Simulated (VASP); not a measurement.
VASP 6.6.1 run: CuCl

INCAR

```
NBANDS = 16
ENCUT = 520
EDIFF = 1E-7
GGA = PE
IBRION = -1
NSW = 0
LASPH = .TRUE.
LREAL = .FALSE.
LCHARG = .FALSE.
SIGMA = 0.02
ISMEAR = -1
NELM = 2
ISIF = 2
LWAVE = .FALSE.
PREC = Accurate
```

KPOINTS

```
KPOINTS created by Atomic Simulation Environment
0
Gamma
8 8 8
0 0 0
```

POSCAR

```
Cu Cl
 1.0000000000000000
     0.0000000000000000    2.6787561796000001    2.6787561796000001
     2.7323313032000001    0.0000000000000000    2.6787561796000001
     2.7323313032000001    2.6787561796000001    0.0000000000000000
 Cu  Cl
   1   1
Cartesian
  0.0000000000000000  0.0000000000000000  0.0000000000000000
  1.3661656516000000  1.3393780897999998  1.3393780897999998
```

The recommended PBE PAW datasets give the neutral cell 18 valence electrons.

Command

```
mpirun -np 1 vasp_std
```

OSZICAR

```
N       E                     dE             d eps       ncg     rms          rms(c)
DAV:   1     0.115959695564E+03    0.11596E+03   -0.85303E+03  1912   0.141E+03
DAV:   2     0.280272113620E+01   -0.11316E+03   -0.10285E+03  2048   0.266E+02
   1 F= 0.28027211E+01 E0= 0.28029233E+01  d E =-.404426E-03
```

Standard output (part)

```
POSCAR found type information on POSCAR CuCl
 POSCAR found :  2 types and       2 ions
 LDA part: xc-table for (Slater+PW92), standard interpolation
 POSCAR, INCAR and KPOINTS ok, starting setup
 WAVECAR not read
 entering main loop
|     The electronic self-consistency was not achieved in the given           |
|     number of steps (NELM). The forces and other quantities evaluated       |
|     might not be reliable so examine the results carefully. If you find     |
|     spurious results, we suggest increasing NELM, if you were close to      |
|     convergence or switching to a different ALGO or adjusting the           |
|     density mixing parameters otherwise.                                    |
```

It didn't converge.

**Question.** Find the fault in these files.

**Answer.** Too few electronic steps. It didn't converge.

Time and hardware: the VASP run behind this (2 atoms in its input) lasted 4.5 s of wall time on one MPI rank of Intel Xeon Platinum 8488C. The host was shared with other jobs.
